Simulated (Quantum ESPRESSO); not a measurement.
# AlO (Pm-3m) in Quantum ESPRESSO: notebook

The runs below take AlO through phonons, with PBEsol.

Program: Quantum ESPRESSO 7.5. These are calculated values, not measurements. Logs are shortened: lines on timing, memory, paths and dates and some standing lists are left out, and cuts for length are marked.

### 1 The structure

It takes space group Pm-3m (No. 221, cubic). Conventional cell: a = 2.769 Å, b = 2.769 Å, c = 2.769 Å, α = 90.00°, β = 90.00°, γ = 90.00°. Around Al (site symmetry m-3m) lie 8 O at 2.40 Å. O (site symmetry m-3m) is surrounded by 8 Al at 2.40 Å.

The cell was built by a generator and needn't be a form met in nature.

### 2 Phonons, PBEsol

Contents of pw.in:

```
&CONTROL
  calculation = 'scf'
  prefix = 'pwscf'
  outdir = './tmp'
  pseudo_dir = './pseudo'
  tprnfor = .true.
  tstress = .true.
  disk_io = 'low'
/
&SYSTEM
  ibrav = 0
  nat = 2
  ntyp = 2
  ecutwfc = 45
  ecutrho = 360
  nbnd = 10
  occupations = 'smearing'
  smearing = 'mv'
  degauss = 0.01469973
/
&ELECTRONS
  conv_thr = 4d-10
  electron_maxstep = 120
  mixing_beta = 0.5
/
ATOMIC_SPECIES
Al    26.9815 al_pbesol_v1.uspp.F.UPF
O     15.9990 o_pbesol_v1.2.uspp.F.UPF
CELL_PARAMETERS angstrom
   2.7691900000    0.0000000000    0.0000000000
   0.0000000000    2.7691900000    0.0000000000
   0.0000000000    0.0000000000    2.7691900000
ATOMIC_POSITIONS angstrom
Al     1.3845950000    1.3845950000    1.3845950000
O      0.0000000000    0.0000000000    0.0000000000
K_POINTS automatic
10 10 10 0 0 0
```

Contents of relax.in:

```
&CONTROL
  calculation = 'vc-relax'
  prefix = 'pwscf'
  outdir = './tmp'
  pseudo_dir = './pseudo'
  tprnfor = .true.
  tstress = .true.
  disk_io = 'low'
  nstep = 40
  forc_conv_thr = 0.0001
  etot_conv_thr = 1d-06
/
&SYSTEM
  ibrav = 0
  nat = 2
  ntyp = 2
  ecutwfc = 45
  ecutrho = 360
  nbnd = 10
  occupations = 'smearing'
  smearing = 'mv'
  degauss = 0.01469973
/
&ELECTRONS
  conv_thr = 4d-10
  electron_maxstep = 120
  mixing_beta = 0.5
/
&IONS
  ion_dynamics = 'bfgs'
/
&CELL
  cell_dynamics = 'bfgs'
  press = 0
  press_conv_thr = 0.2
/
ATOMIC_SPECIES
Al    26.9815 al_pbesol_v1.uspp.F.UPF
O     15.9990 o_pbesol_v1.2.uspp.F.UPF
CELL_PARAMETERS angstrom
   2.7691900000    0.0000000000    0.0000000000
   0.0000000000    2.7691900000    0.0000000000
   0.0000000000    0.0000000000    2.7691900000
ATOMIC_POSITIONS angstrom
Al     1.3845950000    1.3845950000    1.3845950000
O      0.0000000000    0.0000000000    0.0000000000
K_POINTS automatic
10 10 10 0 0 0
```

Contents of scf2.in:

```
&CONTROL
  calculation = 'scf'
  prefix = 'pwscf'
  outdir = './tmp'
  pseudo_dir = './pseudo'
  tprnfor = .true.
  tstress = .true.
  disk_io = 'low'
/
&SYSTEM
  ibrav = 0
  nat = 2
  ntyp = 2
  ecutwfc = 45
  ecutrho = 360
  nbnd = 10
  occupations = 'smearing'
  smearing = 'mv'
  degauss = 0.01469973
/
&ELECTRONS
  conv_thr = 1d-13
  electron_maxstep = 120
  mixing_beta = 0.5
  startingpot = 'file'
  startingwfc = 'file'
/
ATOMIC_SPECIES
Al    26.9815 al_pbesol_v1.uspp.F.UPF
O     15.9990 o_pbesol_v1.2.uspp.F.UPF
CELL_PARAMETERS angstrom
   2.7399907930    0.0000000000    0.0000000000
   0.0000000000    2.7399907930    0.0000000000
   0.0000000000    0.0000000000    2.7399907930
ATOMIC_POSITIONS angstrom
Al     1.3699953965    1.3699953965    1.3699953965
O      0.0000000000    0.0000000000    0.0000000000
K_POINTS automatic
10 10 10 0 0 0
```

Contents of ph.in:

```
phonons of AlO
&INPUTPH
  prefix = 'pwscf'
  outdir = './tmp'
  tr2_ph = 1d-18
  fildyn = 'dyn'
  niter_ph = 90
  alpha_mix(1) = 0.4
/
0.0000000000 0.0000000000 0.0000000000
```

Contents of dynmat.in:

```
&INPUT
  fildyn = 'dyn'
  asr = 'crystal'
  filout = 'dynmat.disp'
  fileig = 'dynmat.eig'
/
```

Potentials or basis: GBRV 1.5 PBEsol.

Started as:

```bash
> OMP_NUM_THREADS=1 pw.x -in pw.in > pw.out
> OMP_NUM_THREADS=1 pw.x -in relax.in > relax.out
> OMP_NUM_THREADS=1 pw.x -in scf2.in > scf2.out
> OMP_NUM_THREADS=1 ph.x -in ph.in > ph.out
> OMP_NUM_THREADS=1 dynmat.x -in dynmat.in > dynmat.out
```

pw.out:

```text
This program is part of the open-source Quantum ESPRESSO suite
     for quantum simulation of materials; please cite
[... 9 lines left out ...]
     --------------------
     sticks:   dense  smooth     PW     G-vecs:    dense   smooth      PW
     Sum         777     385    137                16519     5743    1141

     Using Slab Decomposition

     bravais-lattice index     =            0
     lattice parameter (alat)  =       5.2330  a.u.
     unit-cell volume          =     143.3029 (a.u.)^3
     number of atoms/cell      =            2
     number of atomic types    =            2
     number of electrons       =         9.00
     number of Kohn-Sham states=           10
     kinetic-energy cutoff     =      45.0000  Ry
     charge density cutoff     =     360.0000  Ry
     scf convergence threshold =      4.0E-10
     mixing beta               =       0.5000
     number of iterations used =            8  plain     mixing
     Exchange-correlation= SLA  PW   PSX  PSC
                           (   1   4  10   8   0   0   0)

     celldm(1)=   5.233011  celldm(2)=   0.000000  celldm(3)=   0.000000
     celldm(4)=   0.000000  celldm(5)=   0.000000  celldm(6)=   0.000000

     crystal axes: (cart. coord. in units of alat)
               a(1) = (   1.000000   0.000000   0.000000 )
               a(2) = (   0.000000   1.000000   0.000000 )
               a(3) = (   0.000000   0.000000   1.000000 )

     reciprocal axes: (cart. coord. in units 2 pi/alat)
               b(1) = (  1.000000  0.000000  0.000000 )
               b(2) = (  0.000000  1.000000  0.000000 )
               b(3) = (  0.000000  0.000000  1.000000 )

     PseudoPot. # 1 for Al read from file:
     al_pbesol_v1.uspp.F.UPF
     Pseudo is Ultrasoft + core correction, Zval =  3.0
     Generated by new atomic code, or converted to UPF format
     Using radial grid of  893 points,  3 beta functions with:
                l(1) =   0
                l(2) =   1
                l(3) =   2
     Q(r) pseudized with  8 coefficients,  rinner =    0.900   0.900   0.900
                                                       0.900   0.900

     PseudoPot. # 2 for O  read from file:
     o_pbesol_v1.2.uspp.F.UPF
     Pseudo is Ultrasoft + core correction, Zval =  6.0
     Generated by new atomic code, or converted to UPF format
     Using radial grid of  737 points,  5 beta functions with:
                l(1) =   0
                l(2) =   0
                l(3) =   1
                l(4) =   1
                l(5) =   2
     Q(r) pseudized with  8 coefficients,  rinner =    0.900   0.900   0.900
                                                       0.900   0.900

     atomic species   valence    mass     pseudopotential
     Al                3.00    26.98150     Al( 1.00)
     O                 6.00    15.99900     O ( 1.00)

     48 Sym. Ops., with inversion, found

   Cartesian axes

     site n.     atom                  positions (alat units)
         1        Al     tau(   1) = (   0.5000000   0.5000000   0.5000000  )
         2        O      tau(   2) = (   0.0000000   0.0000000   0.0000000  )

     number of k points=    56  Marzari-Vanderbilt smearing, width (Ry)=  0.0147
                       cart. coord. in units 2pi/alat
        k(    1) = (   0.0000000   0.0000000   0.0000000), wk =   0.0020000
        k(    2) = (   0.0000000   0.0000000   0.1000000), wk =   0.0120000
        k(    3) = (   0.0000000   0.0000000   0.2000000), wk =   0.0120000
        k(    4) = (   0.0000000   0.0000000   0.3000000), wk =   0.0120000
        k(    5) = (   0.0000000   0.0000000   0.4000000), wk =   0.0120000
        k(    6) = (   0.0000000   0.0000000  -0.5000000), wk =   0.0060000
[... 48 lines left out ...]
        k(   55) = (   0.4000000  -0.5000000  -0.5000000), wk =   0.0120000
        k(   56) = (  -0.5000000  -0.5000000  -0.5000000), wk =   0.0020000

     Dense  grid:    16519 G-vectors     FFT dimensions: (  32,  32,  32)

     Smooth grid:     5743 G-vectors     FFT dimensions: (  24,  24,  24)

     Initial potential from superposition of free atoms

     starting charge       8.9976, renormalised to       9.0000
     Starting wfcs are    8 randomized atomic wfcs +    2 random wfcs

     Self-consistent Calculation

     iteration #  1     ecut=    45.00 Ry     beta= 0.50
     Davidson diagonalization with overlap
     ethr =  1.00E-02,  avg # of iterations =  4.6

     total energy              =     -38.73840510 Ry
     estimated scf accuracy    <       0.29521932 Ry

     iteration #  2     ecut=    45.00 Ry     beta= 0.50
     Davidson diagonalization with overlap
     ethr =  3.28E-03,  avg # of iterations =  1.9

     total energy              =     -38.81546930 Ry
     estimated scf accuracy    <       0.22723160 Ry

     iteration #  3     ecut=    45.00 Ry     beta= 0.50
     Davidson diagonalization with overlap
     ethr =  2.52E-03,  avg # of iterations =  1.0
[... 43 lines left out ...]
     total energy              =     -38.85390903 Ry
     estimated scf accuracy    <          9.5E-10 Ry

     iteration # 10     ecut=    45.00 Ry     beta= 0.50
     Davidson diagonalization with overlap
     ethr =  1.05E-11,  avg # of iterations =  1.0

     total energy              =     -38.85390903 Ry
     estimated scf accuracy    <          8.9E-10 Ry

     iteration # 11     ecut=    45.00 Ry     beta= 0.50
     Davidson diagonalization with overlap
     ethr =  9.84E-12,  avg # of iterations =  1.7

     End of self-consistent calculation

          k = 0.0000 0.0000 0.0000 (   739 PWs)   bands (ev):

   -10.9440   5.2350   5.7225   5.7225   5.7225  15.7791  15.7791  21.0991
    21.0991  21.0991

          k = 0.0000 0.0000 0.1000 (   743 PWs)   bands (ev):

   -10.8571   4.0471   5.7731   5.7731   6.6943  15.6424  15.9543  20.9964
    20.9964  21.5616

          k = 0.0000 0.0000 0.2000 (   739 PWs)   bands (ev):

   -10.6168   2.5565   5.9094   5.9094   7.7153  15.0779  16.4709  20.6976
    20.6976  23.0161

          k = 0.0000 0.0000 0.3000 (   731 PWs)   bands (ev):

   -10.2891   1.2005   6.0860   6.0860   8.7076  14.0916  17.2889  20.2708
    20.2708  25.2528
[... 68 lines left out ...]
    -9.3857   1.1083   3.2616   6.6069   9.6618  13.2932  15.2278  20.3172
    21.0870  24.5476

          k = 0.0000 0.4000 0.4000 (   736 PWs)   bands (ev):

    -9.2658   1.8525   2.3879   6.6827   8.8141  14.0042  15.1833  19.4397
    21.7697  23.9464

          k = 0.0000 0.4000-0.5000 (   730 PWs)   bands (ev):

    -9.1769   1.7959   2.4305   6.7334   8.3029  14.4822  15.1258  18.8831
    22.1467  23.8389

          k = 0.0000-0.5000-0.5000 (   720 PWs)   bands (ev):

    -9.0928   2.1309   2.1309   6.7830   7.7216  15.1193  15.1193  18.1456
    23.4478  23.5825

          k = 0.1000 0.1000 0.1000 (   730 PWs)   bands (ev):

   -10.6875   3.4805   5.3094   5.3094   7.9992  15.7784  15.7784  19.8392
    22.2149  22.2149

          k = 0.1000 0.1000 0.2000 (   730 PWs)   bands (ev):

   -10.4554   2.5900   5.0240   5.4851   8.8569  15.2120  15.9490  19.4996
    22.0576  24.0205

          k = 0.1000 0.1000 0.3000 (   726 PWs)   bands (ev):

   -10.1400   1.4146   5.1798   5.7165   9.6905  14.0989  16.1161  19.6267
    21.9532  25.0178
[... 43 lines left out ...]
    -9.3268   1.2431   3.3504   6.1936   9.7832  13.4048  14.6537  20.4496
    20.5759  23.7929

          k = 0.1000 0.4000 0.4000 (   732 PWs)   bands (ev):

    -9.2087   1.9723   2.5011   6.2889   8.9630  13.8790  14.7879  19.4773
    21.0850  23.6594

          k = 0.1000 0.4000-0.5000 (   726 PWs)   bands (ev):

    -9.1215   1.9192   2.5401   6.3574   8.4659  14.2850  14.6476  19.1746
    21.2862  23.5253

          k = 0.1000-0.5000-0.5000 (   728 PWs)   bands (ev):

    -9.0388   2.2466   2.2466   6.4229   7.8987  14.6807  14.6807  18.6349
    21.8506  23.3990

          k = 0.2000 0.2000 0.2000 (   736 PWs)   bands (ev):

   -10.0255   2.4135   4.5169   4.5169  10.2234  15.0872  15.0872  17.9691
    23.9233  23.9233

          k = 0.2000 0.2000 0.3000 (   729 PWs)   bands (ev):

    -9.7440   1.9513   4.1222   4.8506  10.6585  14.2473  14.5551  18.2756
    23.0445  23.7370

          k = 0.2000 0.2000 0.4000 (   733 PWs)   bands (ev):

    -9.4937   1.2928   4.2604   5.1538  10.9027  13.3301  14.0402  19.2145
    22.6052  22.7684
[... 18 lines left out ...]
    -9.1670   1.6292   3.5812   5.2701  10.0942  13.3178  13.4151  19.6915
    20.8045  22.8185

          k = 0.2000 0.4000 0.4000 (   728 PWs)   bands (ev):

    -9.0538   2.3107   2.8209   5.3749   9.3885  13.2463  13.7710  19.1145
    20.7059  23.1921

          k = 0.2000 0.4000-0.5000 (   722 PWs)   bands (ev):

    -8.9712   2.2695   2.8485   5.4771   8.9392  13.4547  13.5659  19.5450
    20.0603  23.0407

          k = 0.2000-0.5000-0.5000 (   724 PWs)   bands (ev):

    -8.8926   2.5743   2.5743   5.5721   8.4189  13.5772  13.5772  19.4639
    19.8401  23.0974

          k = 0.3000 0.3000 0.3000 (   735 PWs)   bands (ev):

    -9.2483   2.4366   3.9318   3.9318  10.7256  13.3188  13.3188  17.9211
    22.9024  22.9024

          k = 0.3000 0.3000 0.4000 (   723 PWs)   bands (ev):

    -9.0403   2.3608   3.6486   4.3233  10.4606  12.4681  13.0706  18.3325
    21.8175  22.6109

          k = 0.3000 0.3000-0.5000 (   718 PWs)   bands (ev):

    -8.9565   2.1972   3.7151   4.4915  10.2619  12.1282  13.0291  18.6676
    21.1301  22.5289

          k = 0.3000 0.4000 0.4000 (   726 PWs)   bands (ev):

    -8.8503   2.7924   3.2779   4.3988   9.9964  12.2015  12.5323  17.8883
    21.4133  22.8833

          k = 0.3000 0.4000-0.5000 (   724 PWs)   bands (ev):

    -8.7742   2.7766   3.2817   4.5307   9.6547  12.0635  12.5023  17.6711
    21.2270  22.7545

          k = 0.3000-0.5000-0.5000 (   724 PWs)   bands (ev):

    -8.7013   3.0449   3.0449   4.6444   9.2372  12.2627  12.2627  17.2197
    21.2436  22.8985

          k = 0.4000 0.4000 0.4000 (   705 PWs)   bands (ev):

    -8.6745   3.2277   3.7215   3.7215  10.3995  11.5132  11.5132  16.6455
    22.0184  22.7367

          k = 0.4000 0.4000-0.5000 (   710 PWs)   bands (ev):

    -8.6044   3.2794   3.6191   3.9165  10.2968  11.1102  11.5686  16.0828
    22.1247  22.6955

          k = 0.4000-0.5000-0.5000 (   704 PWs)   bands (ev):

    -8.5367   3.5052   3.5052   3.9596  10.2072  11.1932  11.1932  15.3739
    22.3537  22.8047

          k =-0.5000-0.5000-0.5000 (   720 PWs)   bands (ev):

    -8.4712   3.7090   3.7090   3.7090  10.7709  10.7709  10.7709  14.5155
    22.7785  22.7785

     the Fermi energy is    10.1421 ev

!    total energy              =     -38.85390903 Ry
     estimated scf accuracy    <          2.2E-10 Ry
     smearing contrib. (-TS)   =      -0.00050250 Ry
     internal energy E=F+TS    =     -38.85340653 Ry

     The total energy is F=E-TS. E is the sum of the following terms:
     one-electron contribution =      -7.35218128 Ry
     hartree contribution      =       9.79881937 Ry
     xc contribution           =     -11.38455412 Ry
     ewald contribution        =     -29.91549050 Ry

     convergence has been achieved in  11 iterations

     Forces acting on atoms (cartesian axes, Ry/au):

     atom    1 type  1   force =     0.00000000    0.00000000    0.00000000
     atom    2 type  2   force =     0.00000000    0.00000000    0.00000000

     Total force =     0.000000     Total SCF correction =     0.000000

     Computing stress (Cartesian axis) and pressure

          total   stress  (Ry/bohr**3)                   (kbar)     P=      -41.86
  -0.00028453   0.00000000   0.00000000          -41.86        0.00        0.00
   0.00000000  -0.00028453   0.00000000            0.00      -41.86        0.00
   0.00000000   0.00000000  -0.00028453            0.00        0.00      -41.86

=------------------------------------------------------------------------------=
   JOB DONE.
=------------------------------------------------------------------------------=
```

Wall time 44 s (1 thread of AMD EPYC 9R45 (Zen 5), shared host); peak memory 0.07 GiB.

Results:

```
Free energy                            : -528.6428 eV
Relaxed volume                         : 10.29 Å³/atom
Relaxed cell                           : a = 2.740 Å, b = 2.740 Å, c = 2.740 Å, α = 90.00°, β = 90.00°, γ = 90.00°
Space group after relaxing (to 0.05 Å) : Pm-3m (No. 221)
Pressure after relaxing                : 0.0 GPa
Band gap on the k mesh                 : none (metal or under the smearing width)
Highest phonon frequency at Γ          : -9 cm⁻¹
Most unstable mode                     : 401i cm⁻¹
```

The path:
```
step  energy change (eV)  largest force (eV/Å)  pressure (GPa)  volume (Å³)
   1              0.0000                0.0000           -4.19        21.24
   2             -0.0079                0.0000           -1.42        20.79
   3             -0.0089                0.0000            0.05        20.56
   4             -0.0089                0.0000            0.00        20.57
```

Final structure:
```
Al O
1.0
     2.73999    0.00000    0.00000
     0.00000    2.73999    0.00000
     0.00000    0.00000    2.73999
Al O
1 1
Cartesian
  1.3700 1.3700 1.3700
  0.0000 0.0000 0.0000
```

Phonon frequencies in cm⁻¹ (negative: imaginary):
```tsv
q point	frequencies
(0.000, 0.000, 0.000)	-401 -401 -401 -9 -9 -9
```

Optical modes at Γ, degenerate ones joined:
```csv
cm⁻¹,components,symmetry,active in
401i,3,T1u,IR
```

Caveat: the mesh is thin for the phonons of a metal; some modes are imaginary; an odd number of electrons without spin polarisation forces a metal; a magnetic or distorted state may lie lower.

[end of part 1 of 3]
